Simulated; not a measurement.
The calculation used an electronic-structure code, DFT PBE, scalar-relativistic, plane waves, PAW. Settings: cutoff 420 eV, Γ-centred meshes spaced at most about 0.3 Å⁻¹, and about 0.25 Å⁻¹ or finer for metals (2π included), Gaussian smearing. No spin polarisation.

Each guess is relaxed in cell and atoms at zero pressure, on a coarse mesh first where it starts far from rest and then on a converged one. The steps can't lower the symmetry of the start, but it can rise. Energies are static (0 K, no zero-point motion).

Two unrelaxed guesses for SbBr:

A.

```yaml
crystal:
  lattice:
    - [4.27591, 0.00000, 0.00000]
    - [0.00000, 4.27591, 0.00000]
    - [0.00000, 0.00000, 4.27591]
  atoms:
    - { symbol: Sb, position: [0.50000, 0.50000, 0.50000] }
    - { symbol: Br, position: [0.00000, 0.00000, 0.00000] }
```

B.

```yaml
crystal:
  lattice:
    - [0.00000, 3.06054, 3.06054]
    - [3.06054, 0.00000, 3.06054]
    - [3.06054, 3.06054, 0.00000]
  atoms:
    - { symbol: Sb, position: [0.50000, 0.50000, 0.50000] }
    - { symbol: Br, position: [0.00000, 0.00000, 0.00000] }
```

Problem. Which guess leads to the lower structure, and by how much?

Solution. A ends lower, by 75 meV/atom. A: Pm-3m at 39.1 Å³/atom → Pm-3m (caesium chloride type) at 27.0 Å³/atom; B: Fm-3m at 28.7 Å³/atom → Fm-3m (rock salt type) at 31.5 Å³/atom. Counting Br atoms around Sb (those within 1.25 times the shortest such distance or 1.15 times the sum of covalent radii, 1.27 where that leaves under three; the shortest distance is added where it exceeds 1.18 times the sum of covalent radii), the end of A has Sb 8 from 3.3 Å and the end of B has Sb 6 from 3.2 Å. End of A. Conventional cell: a = 3.781 Å. Around Sb lie 8 Br at 3.27 Å and 6 Sb at 3.78 Å; Br has 8 Sb at 3.27 Å and 6 Br at 3.78 Å. End of B. Conventional cell: a = 6.318 Å. Sb is surrounded by 6 Br at 3.16 Å; Br is surrounded by 6 Sb at 3.16 Å.

Ends held by symmetry can be saddle points. Neither end is the lowest form computed: that has space group P6/mmm (No. 191) and lies 0.40 eV/atom below the better end. Even the lowest of the cells shown lies +0.30 eV/atom against the elements. Spin–orbit coupling, which can matter for Sb, is left out. Some types were kept out of the candidates beforehand, so the set may lack a known form.
